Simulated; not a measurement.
# zigzag MoTe2 nanoribbon (N = 5, bare edges): bands by functional, part 2 of 4

Aim: is the zigzag MoTe2 nanoribbon (N = 5, bare edges) a metal or a semiconductor?

DFT PBE, plane waves, PAW; relaxation of a wire's period (the session's first sound run).

So far, absolute moment (μB): step 2 (relaxing the period) 2.56.

## 3. The perfect wire

This step: DFT PBE, plane waves, PAW; bands of a perfect wire.

At the relaxed period the bands are computed along the axis; those that cross an energy going forward count the channels that a perfect wire would open there.

Contents of input.yaml:

```yaml
crystal:
  lattice:
    - [20.322, 0.0, 0.0]
    - [0.0, 10.62, 0.0]
    - [0.0, 0.0, 3.5229052885]
  atoms:
    - { symbol: Mo, position: [0.202312518, 0.5, 0.0], spin: 0.95 }
    - { symbol: Te, position: [0.37101458, 0.668856109, 0.0] }
    - { symbol: Te, position: [0.37101458, 0.331143891, 0.0] }
    - { symbol: Mo, position: [0.472803105, 0.5, 0.0] }
    - { symbol: Te, position: [0.674547634, 0.673085422, 0.0] }
    - { symbol: Te, position: [0.674547634, 0.326914578, 0.0] }
    - { symbol: Mo, position: [0.773214292, 0.5, 0.0], spin: 0.11 }
    - { symbol: Te, position: [0.21726729, 0.691455696, 0.5] }
    - { symbol: Te, position: [0.21726729, 0.308544304, 0.5] }
    - { symbol: Mo, position: [0.315274799, 0.5, 0.5] }
    - { symbol: Te, position: [0.523569801, 0.671174677, 0.5] }
    - { symbol: Te, position: [0.523569801, 0.328825323, 0.5] }
    - { symbol: Mo, position: [0.624235497, 0.5, 0.5] }
    - { symbol: Te, position: [0.832781486, 0.657039771, 0.5], spin: -0.19 }
    - { symbol: Te, position: [0.832781486, 0.342960229, 0.5], spin: -0.19 }
magnetization:
  spin_polarized: true
kpoints:
  mp_grid: { grid: [1, 1, 23] }
  band_path: { path: ["Γ", Z], npoints: 50 }
scf:
  occupations: { method: fermi_dirac, width: 0.05 }
hamiltonian:
  xc: pbe
output:
  dos: { e_range: [-5, 4] }
  write_potential: true
  write_density: true
  volumetric_format: npy
  elf: true
```

Launch:

```bash
dft run input.yaml --threads 4 --pin off --max-ram 16384MiB --backend cpu --events-out ev --progress --plain --runs-dir out
```

Numbers of over 12 decimals in the logs are rounded to 6 here.

Log:

```text
[...]
Crystal: 15 atoms, lattice volume = 760.312 Å³
Basis set: ecut = 420 eV, 14839 PW (Γ)
Bands: 139, of which v1, the nominal top of the filled ones, is band 115 counted from 1 (114 counted from 0)
Symmetry: 4 space group operations
[...]
k-points: 12 of 23
[...]
Starting moments: Σ|m| = 1.44 μB on 4 of 15 sites
[...]
SCF iter   1: F=—  HF=-94584.016568 eV  |F-HF|=—  |Δ(HF+E_count)|=         —  Δρ=1.83e-2 (↑1.83e-2 ↓1.64e-2)  dr2=1.34e1  dr2_m=9.30e-2  M=0.081 μB ∫|m|=0.578 μB  β_m=0.30  ethr=3.10e-3  ⟨swp⟩=7.5  Hψ=13006  notcnv=0  defer=4
[...]
SCF iter  25: F=-94580.408285 eV  HF=-94580.408285 eV  |F-HF|=1.10e-8  |Δ(HF+E_count)|=  3.20e-10  Δρ=6.05e-7 (↑6.05e-7 ↓5.25e-7)  dr2=1.36e-8  dr2_m=1.21e-9  M=0.502 μB ∫|m|=2.551 μB  ethr=9.13e-12  ⟨swp⟩=2.9  Hψ=6283  notcnv=0
SCF 1 converged in 25 iterations: F = -94580.408285 eV  dr2 = 1.36e-8
[...]
at 1 of the mixer's solves, the last at iteration 9, it left a direction of its history that read negative out of its fit and stepped the other way along it
WARN: The output density's exchange-correlation potential varies sharply where the density is thin. Do not read a vacuum level from v_tot or v_xc, or from such a field of the output density. On a cell that repeats whose density bears no net charge and no dipole along the vacuum's axis use v_es (v_loc + v_h of the components); under efield.dipole_correction with no amplitude use v_es + v_field, which holds any externa [...]
NSCF: frozen V_eff on 51 k-points
SCF converged after 25 iterations
Magnetization: 0.5020 μB (115.2510 up, 114.7490 down)
Absolute magnetization: 2.5646 μB (∫|ρ↑−ρ↓|, with the PAW one-centre terms)
[...]
Per-site moments (μB) at R_I (Å): [(0.946629, 1.116742), (0.00947029, 1.129274), (0.00947029, 1.129274), (-0.00657425, 1.127548), (-0.015818, 1.122068), (-0.015818, 1.122068), (0.104965, 1.118287), (-0.015389, 1.116742), (-0.015389, 1.116742), (-0.026721, 1.137302), (-0.000743085, 1.127548), (-0.000743085, 1.127548), (-0.030288, 1.128900), (-0.188543, 1.118287), (-0.188543, 1.118287)]
Free energy (F): -94580.408285 eV
[...]
Internal energy: -94580.344333 eV  (E = F + TS)
E sigma→0 (E₀):  -94580.376309 eV
Entropy (-TS):   -0.063953 eV (-4.264 meV/atom)
Fermi energy:    4.040761 eV
[...]
--- Band table (eV; the first three rows and the last of 24) ---
  k-point 0 ↑: bands = [... 111 lower, 3.2502, 3.3689, 3.5734, 3.7629, 4.0904, 4.1918, 4.7650, 4.8970, ... 20 higher]
  k-point 1 ↑: bands = [... 111 lower, 3.2283, 3.3541, 3.5211, 3.8007, 4.0823, 4.1847, 4.6701, 4.8970, ... 20 higher]
  k-point 2 ↑: bands = [... 111 lower, 3.1790, 3.3100, 3.4405, 3.8737, 4.0596, 4.1576, 4.5206, 4.8834, ... 20 higher]
  k-point 11 ↓: bands = [... 111 lower, 3.1378, 3.3361, 3.8506, 3.9961, 4.2909, 4.4246, 5.0112, 5.0740, ... 20 higher]
```

Elapsed: 8.3 min, on 4 threads of Arm Neoverse V2, shared host; peak memory 6 GiB; 33 min of CPU time.

Numbers from this step:

```
energy at zero smearing : -94580.3763 eV
total moment            : 0.5020 μB
band gap                : 0 eV
```

Spin density in the ca plane at fractional y = 0.327, with atoms of Te within 0.2 Å of it.

Ten even steps from '_' (-2.85 × 1e-2 e/Å³) to '@' (0.56 × 1e-2 e/Å³), each cell a mean:
```
%%%%%%%%%%%%%%%%%%%%%%%%%%%%
%%%%%%################%%%%%%
%%####**++==--::--==++**####
%%%%%%####**++++++**####%%%%
%%%%##++--..______..==**##%%
%%%%%%##++--::..::--++##%%%%
******##################****
########%%%%%%%%%%%%%%######
########%%%%%%%%%%%%%%######
######%%%%%%%%%%%%%%%%%%####
%%%%%%%%%%%%%%%%%%%%%%%%%%%%
%%%%%%%%%%%%%%%%%%%%%%%%%%%%
%%%%%%%%%%%%%%%%%%%%%%%%%%%%
%%%%%%%%%%%%%%%%%%%%%%%%%%%%
%%%%%%%%%%%%%%%%%%%%%%%%%%%%
%%%%%%%%%%%%%%%%%%%%%%%%%%%%
%%%%%%%%%%@@@@@@@@@@%%%%%%%%
%%%%%%##%%%%@@@@@@%%%%##%%%%
%%####****##%%%%%%##****####
@@@@%%%%######%%######%%%%@@
@@@@@@@@%%%%%%%%%%%%@@@@@@@@
%%%%%%%%%%%%%%%%%%%%%%%%%%%%
%%%%%%%%%%%%%%%%%%%%%%%%%%%%
%%%%%%%%%%%%%%%%%%%%%%%%%%%%
```
Columns run along c (3.5 Å), rows up along a (20.3 Å). Atoms in or near the plane, at fractional coordinates: Te at (0.00, 0.37), Te at (0.00, 0.67), Te at (0.50, 0.22), Te at (0.50, 0.52), Te at (0.50, 0.83).

ELF in the ca plane at fractional y = 0.327, with atoms of Te within 0.2 Å of it. It is the smooth field of the valence electrons, not physical close to the nuclei.

Values, 24 rows by 14 columns, each cell a mean:
```
0.00 0.00 0.01 0.02 0.05 0.08 0.10 0.11 0.10 0.08 0.04 0.02 0.01 0.00
0.01 0.03 0.10 0.25 0.41 0.51 0.57 0.59 0.56 0.50 0.37 0.21 0.08 0.02
0.07 0.16 0.39 0.62 0.70 0.71 0.71 0.70 0.71 0.71 0.69 0.57 0.33 0.13
0.18 0.33 0.53 0.55 0.47 0.31 0.17 0.13 0.19 0.34 0.50 0.56 0.50 0.28
0.23 0.34 0.50 0.54 0.47 0.35 0.24 0.21 0.26 0.37 0.49 0.54 0.48 0.31
0.29 0.30 0.31 0.35 0.39 0.41 0.42 0.43 0.42 0.41 0.38 0.34 0.31 0.29
0.49 0.50 0.50 0.46 0.37 0.23 0.12 0.09 0.14 0.26 0.40 0.48 0.50 0.50
0.04 0.08 0.23 0.43 0.51 0.48 0.31 0.21 0.35 0.50 0.49 0.39 0.19 0.06
0.29 0.33 0.43 0.51 0.53 0.45 0.30 0.24 0.33 0.48 0.54 0.49 0.41 0.32
0.30 0.29 0.29 0.31 0.33 0.37 0.39 0.40 0.39 0.36 0.33 0.30 0.29 0.29
0.11 0.20 0.37 0.47 0.48 0.41 0.34 0.31 0.35 0.43 0.49 0.46 0.34 0.17
0.25 0.38 0.53 0.51 0.40 0.19 0.06 0.03 0.07 0.23 0.44 0.53 0.51 0.34
0.23 0.28 0.38 0.46 0.49 0.48 0.46 0.45 0.46 0.48 0.49 0.45 0.36 0.26
0.49 0.48 0.45 0.38 0.29 0.20 0.15 0.14 0.16 0.22 0.32 0.40 0.46 0.49
0.14 0.19 0.32 0.46 0.50 0.43 0.24 0.15 0.28 0.46 0.50 0.44 0.29 0.17
0.16 0.21 0.33 0.48 0.55 0.50 0.32 0.23 0.36 0.53 0.54 0.45 0.30 0.19
0.38 0.38 0.38 0.37 0.34 0.30 0.27 0.27 0.28 0.30 0.35 0.38 0.38 0.38
0.12 0.17 0.29 0.41 0.47 0.48 0.48 0.47 0.48 0.48 0.46 0.38 0.26 0.15
0.30 0.41 0.53 0.50 0.39 0.21 0.08 0.05 0.09 0.25 0.43 0.52 0.52 0.38
0.31 0.41 0.55 0.60 0.54 0.45 0.37 0.34 0.38 0.47 0.56 0.60 0.53 0.38
0.14 0.19 0.28 0.42 0.53 0.58 0.61 0.62 0.61 0.58 0.50 0.39 0.26 0.17
0.04 0.05 0.06 0.10 0.14 0.17 0.20 0.21 0.20 0.17 0.13 0.09 0.06 0.04
0.01 0.01 0.01 0.01 0.01 0.02 0.02 0.02 0.02 0.02 0.01 0.01 0.01 0.01
0.00 0.00 0.00 0.00 0.00 0.00 0.00 0.00 0.00 0.00 0.00 0.00 0.00 0.00
```
Columns run along c (3.5 Å), rows up along a (20.3 Å). Atoms in or near the plane, at fractional coordinates: Te at (0.00, 0.37), Te at (0.00, 0.67), Te at (0.50, 0.22), Te at (0.50, 0.52), Te at (0.50, 0.83).

Valence density in the ca plane at fractional y = 0.327, with atoms of Te within 0.2 Å of it. It is the smooth field of the valence electrons, not physical close to the nuclei.

Values in e/Å³, 24 rows by 14 columns, each cell a mean:
```
 0  0  0  0  0  0  0  0  0  0  0  0  0  0
 0  0  0  0  0  0  0  0  0  0  0  0  0  0
 0  0  0  0  0  0  0  0  0  0  0  0  0  0
 0  0  0  0  1  4  7  9  7  3  1  0  0  0
 0  0  0  0  1  3  5  6  4  2  1  0  0  0
 0  0  0  0  0  0  0  0  0  0  0  0  0  0
 1  1  0  0  0  0  0  0  0  0  0  0  1  1
12  9  4  1  0  0  0  0  0  0  1  2  5 10
 4  3  1  1  0  0  0  0  0  0  0  1  2  3
 0  0  0  0  0  0  0  0  0  0  0  0  0  0
 0  0  0  0  1  2  3  4  3  1  1  0  0  0
 0  0  0  1  2  5 10 13  9  4  1  0  0  0
 0  0  0  0  0  1  1  1  1  0  0  0  0  0
 0  0  0  0  0  0  0  0  0  0  0  0  0  0
 9  6  3  1  0  0  0  0  0  0  0  1  4  7
 8  6  3  1  0  0  0  0  0  0  0  1  3  7
 0  0  0  0  0  0  0  0  0  0  0  0  0  0
 0  0  0  0  0  1  1  1  1  1  0  0  0  0
 0  0  0  1  1  4  9 11  8  4  1  0  0  0
 0  0  0  0  1  1  3  3  2  1  1  0  0  0
 0  0  0  0  0  0  0  0  0  0  0  0  0  0
 0  0  0  0  0  0  0  0  0  0  0  0  0  0
 0  0  0  0  0  0  0  0  0  0  0  0  0  0
 0  0  0  0  0  0  0  0  0  0  0  0  0  0
```
Columns run along c (3.5 Å), rows up along a (20.3 Å). Atoms in or near the plane, at fractional coordinates: Te at (0.00, 0.37), Te at (0.00, 0.67), Te at (0.50, 0.22), Te at (0.50, 0.52), Te at (0.50, 0.83).

Between Γ and Z the bands cross the Fermi level 6 times, so a perfect wire would conduct at least 3 G₀, with an absolute moment of 2.56 μB a cell.

## 4. Levels at the same atoms, k-mesh 1×1×18

This step: DFT LDA, plane waves, PAW; bands of a perfect wire at the PBE geometry.

The atoms stay at the PBE geometry and the functional changes. At fixed atoms LDA and the gradient-corrected functionals usually give like bands; this run checks that. Against the first PBE run of this kind, the mesh along the wire has 18 points against 23.

Edit input.yaml of step 3 so:

```diff
@@ -24,3 +24,3 @@
 kpoints:
-  mp_grid: { grid: [1, 1, 23] }
+  mp_grid: { grid: [1, 1, 18] }
   band_path: { path: ["Γ", Z], npoints: 50 }
@@ -29,8 +29,2 @@
 hamiltonian:
-  xc: pbe
-output:
-  dos: { e_range: [-5, 4] }
-  write_potential: true
-  write_density: true
-  volumetric_format: npy
-  elf: true
+  xc: lda
```

Log:

```text
[...]
Crystal: 15 atoms, lattice volume = 760.312 Å³
Basis set: ecut = 420 eV, 14839 PW (Γ)
Bands: 139, of which v1, the nominal top of the filled ones, is band 115 counted from 1 (114 counted from 0)
Symmetry: 4 space group operations
[...]
k-points: 10 of 18
[...]
Starting moments: Σ|m| = 1.44 μB on 4 of 15 sites
[...]
SCF iter   1: F=—  HF=-92489.922568 eV  |F-HF|=—  |Δ(HF+E_count)|=         —  Δρ=1.94e-2 (↑1.94e-2 ↓1.72e-2)  dr2=1.47e1  dr2_m=1.33e-1  M=0.030 μB ∫|m|=0.323 μB  β_m=0.30  ethr=3.10e-3  ⟨swp⟩=7.5  Hψ=10838  notcnv=0  defer=3
[...]
SCF iter  21: F=-92485.463124 eV  HF=-92485.463124 eV  |F-HF|=2.10e-9  |Δ(HF+E_count)|=  4.07e-10  Δρ=1.82e-7 (↑1.65e-7 ↓1.82e-7)  dr2=2.34e-9  dr2_m=9.62e-12  M=-0.000 μB ∫|m|=0.000 μB  ethr=1.58e-12  ⟨swp⟩=10.3  Hψ=11542  notcnv=0
SCF 1 converged in 21 iterations: F = -92485.463124 eV  dr2 = 2.34e-9
[...]
WARN: the starting moments were not kept: the SCF closed with an absolute magnetisation of 1.9e-4 μB, where they sum to 1.44 μB in size (4 sites). That is at most 0.1 of that sum. Measured as dr2_m measures the in/out step, that magnetisation stands 1.6e-9 eV from none, at or under the dr2_threshold of 1.0e-7 eV: it is no larger than a step whose dr2_m would equal this threshold. The system may hold no moment; this S [...]
[...]
SCF converged after 21 iterations
Magnetization: -0.0002 μB (114.9999 up, 115.0001 down)
Absolute magnetization: 0.0002 μB (∫|ρ↑−ρ↓|, with the PAW one-centre terms)
[...]
Per-site moments (μB) at R_I (Å): [(-2.7652849145021403e-5, 1.116742), (-2.7325764763209684e-7, 1.129274), (-2.7325764768934415e-7, 1.129274), (5.064687805952166e-7, 1.127548), (-3.02923687625818e-6, 1.122068), (-3.029236876120007e-6, 1.122068), (2.868481060886568e-6, 1.118287), (4.752901617488738e-7, 1.116742), (4.752901619660088e-7, 1.116742), (-2.3832590844156182e-6, 1.137302), (-4.6331961399754665e-7, 1.127548), (-4.6331961409919457e-7, 1.127548), (-5.2013056869589575e-6, 1.128900), (-2.7686011691365563e-5, 1.118287), (-2.7686011691318038e-5, 1.118287)]
Free energy (F): -92485.463124 eV
[...]
Internal energy: -92485.371706 eV  (E = F + TS)
E sigma→0 (E₀):  -92485.417415 eV
Entropy (-TS):   -0.091418 eV (-6.095 meV/atom)
Fermi energy:    3.754054 eV
[...]
--- Band table (eV; the first three rows and the last of 20) ---
  k-point 0 ↑: bands = [... 111 lower, 3.0681, 3.1149, 3.3038, 3.6726, 3.7242, 4.2454, 4.5060, 4.6083, ... 20 higher]
  k-point 1 ↑: bands = [... 111 lower, 3.0098, 3.0979, 3.2410, 3.7102, 3.7244, 4.2343, 4.3511, 4.6111, ... 20 higher]
  k-point 2 ↑: bands = [... 111 lower, 2.8658, 3.0859, 3.1801, 3.6650, 3.8216, 4.1816, 4.1948, 4.5897, ... 20 higher]
  k-point 9 ↓: bands = [... 111 lower, 2.9446, 3.1178, 3.3090, 3.6597, 3.9051, 4.0537, 4.4168, 4.6608, ... 20 higher]
```

Wall time 13 min (4 threads); peak memory 5.9 GiB.

Numbers from this step:

```
energy at zero smearing : -92485.4174 eV
```

Bands cross the Fermi level, as under PBE at the relaxed period, with no moment.

## 5. Levels at the same atoms, k-mesh 1×1×18 (run 2)

This step: DFT PBEsol, plane waves, PAW; bands of a perfect wire at the PBE geometry.

The atoms stay at the PBE geometry and the functional changes. At fixed atoms LDA and the gradient-corrected functionals usually give like bands; this run checks that. Against the first PBE run of this kind, the mesh along the wire has 18 points against 23.

Edit input.yaml of step 4 so:

```diff
@@ -29,2 +29,2 @@
 hamiltonian:
-  xc: lda
+  xc: pbesol
```

Log:

```text
[...]
Crystal: 15 atoms, lattice volume = 760.312 Å³
Basis set: ecut = 420 eV, 14839 PW (Γ)
Bands: 139, of which v1, the nominal top of the filled ones, is band 115 counted from 1 (114 counted from 0)
Symmetry: 4 space group operations
[...]
k-points: 10 of 18
[...]
Starting moments: Σ|m| = 1.44 μB on 4 of 15 sites
[...]
k-point 0 ↑: bands = [... 111 lower, 3.1577, 3.2800, 3.4831, 3.6527, 4.0117, 4.1093, 4.6453, 4.8322, ... 20 higher]
  k-point 1 ↑: bands = [... 111 lower, 3.1255, 3.2504, 3.4063, 3.7124, 3.9984, 4.0972, 4.5094, 4.8333, ... 20 higher]
  k-point 2 ↑: bands = [... 111 lower, 3.0499, 3.1938, 3.3266, 3.8137, 3.9635, 4.0469, 4.3471, 4.8094, ... 20 higher]
  k-point 9 ↓: bands = [... 111 lower, 3.0290, 3.2462, 3.8065, 3.8548, 4.0563, 4.3236, 4.9210, 4.9648, ... 20 higher]
[key lines of the parts left out:]
SCF converged after 36 iterations
Magnetization: 0.4023 μB (115.2011 up, 114.7989 down)
Free energy (F): -93502.468800 eV
Fermi energy:    3.946060 eV
```

Elapsed: 8.2 min, on 4 threads; peak memory 5.9 GiB; 33 min of CPU time.

Bands cross the Fermi level, as under PBE at the relaxed period, with an absolute moment of 2.36 μB a cell.

Between step 3 and this run (PBEsol PBE and k-mesh 1×1×18) the value for the absolute moment moves from 2.56 μB to 2.36 μB (-8 %).

## 6. Another level of theory, cutoff 500 eV, k-mesh 1×1×18

This step: DFT r2SCAN, plane waves, PAW; bands of a perfect wire at the PBE geometry.

The atoms stay at the PBE geometry and the functional changes. r2SCAN also reads the kinetic-energy density; it often gives larger moments and wider gaps than PBE, at a higher cost. Against the first PBE run of this kind, the cutoff is 500 eV against 420 and the mesh along the wire has 18 points against 23.

Edit input.yaml of step 5 so:

```diff
@@ -29,2 +29,2 @@
 hamiltonian:
-  xc: pbesol
+  xc: r2scan
```

Log:

```text
[...]
Crystal: 15 atoms, lattice volume = 760.312 Å³
Basis set: ecut = 500 eV, 19349 PW (Γ), exchange–correlation on 600×320×108 points (64 copies of the dense FFT grid, shifted against one another)
Bands: 139, of which v1, the nominal top of the filled ones, is band 115 counted from 1 (114 counted from 0)
Symmetry: 4 space group operations
[...]
k-points: 10 of 18
[...]
k-point 0 ↑: bands = [... 111 lower, 3.0869, 3.1199, 3.3720, 3.7842, 3.8549, 4.1067, 4.6722, 4.8064, ... 20 higher]
  k-point 1 ↑: bands = [... 111 lower, 3.0318, 3.1220, 3.3282, 3.8115, 3.8412, 4.0950, 4.6575, 4.6807, ... 20 higher]
  k-point 2 ↑: bands = [... 111 lower, 2.9679, 3.1007, 3.2429, 3.7989, 3.8710, 4.0545, 4.5215, 4.6333, ... 20 higher]
  k-point 9 ↓: bands = [... 111 lower, 2.9462, 3.1066, 3.3837, 4.2058, 4.4596, 4.9646, 5.0633, 5.0918, ... 20 higher]
[key lines of the parts left out:]
SCF converged after 23 iterations
Magnetization: 0.9267 μB (115.4633 up, 114.5367 down)
Free energy (F): -94787.192073 eV
Fermi energy:    3.953557 eV
```

Wall time 12 min (4 threads); peak memory 8.4 GiB; 47 min of CPU time.

Bands cross the Fermi level, as under PBE at the relaxed period, with an absolute moment of 3.81 μB a cell.

For the absolute moment, step 5 gave 2.36 μB; this run, with r2SCAN PBE and cutoff 500 eV, gives 3.81 μB (+61 %).

## 7. Levels at the same atoms, k-mesh 1×1×18 (run 3)

This step: DFT PBE, plane waves, PAW; bands of a perfect wire at the PBE geometry.

The same atoms without spin show what the magnetic order does to the bands. Against the first PBE run of this kind, the mesh along the wire has 18 points against 23.

Contents of input.yaml:

```yaml
crystal:
  lattice:
    - [20.322, 0.0, 0.0]
    - [0.0, 10.62, 0.0]
    - [0.0, 0.0, 3.5229052885]
  atoms:
    - { symbol: Mo, position: [0.202312518, 0.5, 0.0] }
    - { symbol: Te, position: [0.37101458, 0.668856109, 0.0] }
    - { symbol: Te, position: [0.37101458, 0.331143891, 0.0] }
    - { symbol: Mo, position: [0.472803105, 0.5, 0.0] }
    - { symbol: Te, position: [0.674547634, 0.673085422, 0.0] }
    - { symbol: Te, position: [0.674547634, 0.326914578, 0.0] }
    - { symbol: Mo, position: [0.773214292, 0.5, 0.0] }
    - { symbol: Te, position: [0.21726729, 0.691455696, 0.5] }
    - { symbol: Te, position: [0.21726729, 0.308544304, 0.5] }
    - { symbol: Mo, position: [0.315274799, 0.5, 0.5] }
    - { symbol: Te, position: [0.523569801, 0.671174677, 0.5] }
    - { symbol: Te, position: [0.523569801, 0.328825323, 0.5] }
    - { symbol: Mo, position: [0.624235497, 0.5, 0.5] }
    - { symbol: Te, position: [0.832781486, 0.657039771, 0.5] }
    - { symbol: Te, position: [0.832781486, 0.342960229, 0.5] }
kpoints:
  mp_grid: { grid: [1, 1, 18] }
  band_path: { path: ["Γ", Z], npoints: 50 }
scf:
  occupations: { method: fermi_dirac, width: 0.05 }
hamiltonian:
  xc: pbe
```

Log:

```text
[...]
Crystal: 15 atoms, lattice volume = 760.312 Å³
Basis set: ecut = 420 eV, 14839 PW (Γ)
Bands: 138, of which v1, the nominal top of the filled ones, is band 115 counted from 1 (114 counted from 0)
Symmetry: 4 space group operations
[...]
k-points: 10 of 18
[...]
--- Band table (eV; the first three rows and the last of 10) ---
  k-point 0: bands = [... 111 lower, 3.3392, 3.3864, 3.5762, 3.9654, 4.0040, 4.5223, 4.7855, 4.9006, ... 19 higher]
  k-point 1: bands = [... 111 lower, 3.2785, 3.3712, 3.5167, 3.9903, 4.0169, 4.5110, 4.6371, 4.9041, ... 19 higher]
  k-point 2: bands = [... 111 lower, 3.1363, 3.3614, 3.4584, 3.9464, 4.1139, 4.4708, 4.4730, 4.8838, ... 19 higher]
  k-point 9: bands = [... 111 lower, 3.2180, 3.3929, 3.5796, 3.9490, 4.1840, 4.3358, 4.7112, 4.9553, ... 19 higher]
[key lines of the parts left out:]
SCF converged after 12 iterations
Free energy (F): -94580.353656 eV
Fermi energy:    4.037598 eV
```

The job ended after 2.5 min (4 threads; peak memory 4.2 GiB; 10 min of CPU time).

Electronic bands along the path, in eV, zero at the Fermi level; # counts the bands kept:

| point | #32 | #33 | #34 | #35 | #36 | #37 | #38 | #39 |
| --- | --- | --- | --- | --- | --- | --- | --- | --- |
| Γ | -0.70 | -0.65 | -0.46 | -0.07 | -0.03 | 0.48 | 0.75 | 0.86 |
| halfway | -0.95 | -0.65 | -0.38 | -0.14 | 0.19 | 0.24 | 0.58 | 0.63 |
| Z | -0.82 | -0.64 | -0.46 | -0.09 | 0.15 | 0.30 | 0.67 | 0.92 |

Bands cross the Fermi level, as under PBE at the relaxed period.

[end of part 2 of 4]

[Logs are printed without paths, hosts, clocks, repeated set-up lines and the standing remarks that a program may print on its own settings, such as how far it seeks lower states.]

[Hosts, paths, dates, database ids (printed as entryN), source tags and the programs' standing remarks are cut or masked in the printed files.]
